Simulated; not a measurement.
# LaSi (FeB type): zero-pressure volume and bulk modulus with BLYP

An exercise on one series of results from a longer session: the logs are not shown, and one member is left open.

Program: an electronic-structure code. Level of theory: DFT BLYP, scalar-relativistic, plane waves, PAW. These are calculated values, not measurements.

2 further runs of the same task are left out: 1 that didn't finish, 1 set aside as unsound or not needed.

### The system as given

The structure is orthorhombic, space group Pnma (No. 62). The conventional cell has a = 8.381 Å, b = 3.989 Å, c = 6.021 Å, α = 90.00°, β = 90.00°, γ = 90.00°. Around La (site symmetry m) lie 7 Si at 3.13 to 3.27 Å. Si (site symmetry m) has 2 Si at 2.50 Å and 7 La at 3.13 to 3.27 Å as nearest neighbours.

Coordinates:

```
CELL_PARAMETERS angstrom
8.38068 0.00000 0.00000
0.00000 3.98915 0.00000
0.00000 0.00000 6.02079
ATOMIC_POSITIONS crystal
La 0.82092 0.25000 0.11255
La 0.32092 0.25000 0.38745
La 0.17908 0.75000 0.88745
La 0.67908 0.75000 0.61255
Si 0.96663 0.25000 0.61584
Si 0.46663 0.25000 0.88416
Si 0.03337 0.75000 0.38416
Si 0.53337 0.75000 0.11584
```

An earlier run on this cell at PBE gave 1.40 GPa at 25.161 Å³/atom (4×6×4 mesh), no gap.

Set-up of the first run:

File input.yaml:

```yaml
crystal:
  lattice:
    - [8.3806775301, 0.0, 0.0]
    - [0.0, 3.9891492741, 0.0]
    - [0.0, 0.0, 6.0207873474]
  atoms:
    - { symbol: La, position: [0.8209187258, 0.25, 0.1125470835] }
    - { symbol: La, position: [0.3209187258, 0.25, 0.3874529165] }
    - { symbol: La, position: [0.1790812742, 0.75, 0.8874529165] }
    - { symbol: La, position: [0.6790812742, 0.75, 0.6125470835] }
    - { symbol: Si, position: [-0.0333710937, 0.25, 0.6158408573] }
    - { symbol: Si, position: [0.4666289063, 0.25, 0.8841591427] }
    - { symbol: Si, position: [1.0333710937, 0.75, 0.3841591427] }
    - { symbol: Si, position: [0.5333710937, 0.75, 0.1158408573] }
basis:
  ecutwfc: 420
  ecutrho_ratio: 4
kpoints:
  mp_grid: { grid: [4, 6, 4] }
hamiltonian:
  xc: blyp
scf:
  occupations: { method: gaussian, width: 0.05 }
output:
  forces: true
  stress: true
  eigenvalues: true
relax:
  f_tol: 0.02
  max_steps: 40
  cell: { stress_tol: 0.2, fix: [volume] }
```

Command:

```console
$ dft run input.yaml --threads 8 --pin off --max-ram 12288MiB --backend cpu --events-out ev --progress --plain --runs-dir out
```

Among the steps run: At the given cell; Stepping to 26.036 Å³/atom; Stepping to 27.076 Å³/atom; Stepping to 27.097 Å³/atom; Volume × 0.98 of the new zero; Volume × 1.02 of the new zero; Volume × 0.96 of the new zero; Volume × 1.04 of the new zero.

One table of the session follows, with a row left open; its other results are not shown here.

It belongs to the step «Energy and pressure against volume». 

```
volume (Å³/atom)  energy (meV/atom)  pressure (GPa)
          26.013               8.72            2.68
          26.555               2.08            1.27
          27.097               0.00            0.00
          27.639                  ?               ?
          28.181               7.67           -2.18
```

Q: Estimate the row for volume (Å³/atom) = 27.639 from the others.

Worked estimate for «energy (meV/atom)». A straight line through the neighbours (27.097, 0.00) and (28.181, 7.67) gives 0.00 + (7.67 − 0.00) × (27.639 − 27.097) / (28.181 − 27.097) = 3.83; a parabola fitted to 3 rows on both sides gives 1.86.

The run gave: energy (meV/atom): 2.00; pressure (GPa): -1.15. In «energy (meV/atom)» the line misses by +1.83 and the parabola by -0.14.

Wall times with 8 atoms in the input, where recorded: BLYP fixed-volume relaxation (8 runs), 6.2 to 13 s each; PBE fixed-volume relaxation, 41 s. They ran on 8 threads of Arm Neoverse V2. This isn't a like-for-like benchmark. The hosts were shared, so the times are rough. The program was a development build.
